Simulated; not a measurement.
Theory: DFT PBE, scalar-relativistic, plane waves, PAW. All cells share a 420 eV cutoff and Γ-centred k meshes spaced at most about 0.3 Å⁻¹ (2π included). No spin polarisation.

All energies are static (0 K, no zero-point motion).

Two relaxed structures of Ga₂SnSe₄:

A.

```xyz
7
Lattice="-3.9579 3.9579 3.1644 3.9579 -3.9579 3.1644 3.9579 3.9579 -3.1644" Properties=species:S:1:pos:R:3 pbc="T T T"
Ga    3.9579    0.0000    1.5822
Ga    0.0000    3.9579    1.5822
Sn    0.0000    0.0000    3.1644
Se   -1.3914    2.7011    3.1644
Se    2.7011    1.3914    3.1644
Se    1.2567    2.5665    0.0000
Se    5.3493    1.2567    0.0000
```

B.

```xyz
7
Lattice="-2.7865 2.7865 6.8386 2.7865 -2.7865 6.8386 2.7865 2.7865 -6.8386" Properties=species:S:1:pos:R:3 pbc="T T T"
Ga    2.7865    0.0000    3.4193
Ga    0.0000    2.7865    3.4193
Sn    0.0000    0.0000    0.0000
Se   -1.2376    1.2376    8.7837
Se    1.2376   -1.2376    8.7837
Se    1.5489    1.5489   -1.9451
Se    1.2376    1.2376    4.8935
```

**Question.** Which is lower in energy, and by how much?

**Answer.** A is lower, by 8 meV/atom. A has space group I4/m (No. 87), 28.3 Å³/atom and a gap of 0.40 eV on its mesh; B has space group I-42m (No. 121), 30.3 Å³/atom and a gap of 0.51 eV. Counting Se atoms around Ga and Sn (those within 1.25 times the shortest such distance or 1.15 times the sum of covalent radii, 1.27 where that leaves under three), A and B both have Ga 4, Sn 4. The denser one is the lower, and pressure would at first widen the difference. Both come from invented guesses. The lowest form computed isn't among them: it has space group I422 (No. 97), 26.4 Å³/atom and lies 52 meV/atom below the best shown.

Kohn–Sham gaps at this level usually fall short of measured ones. Cells relaxed within their symmetry can be saddle points. Some candidate types were left out of the draw beforehand, so a known form may be missing.
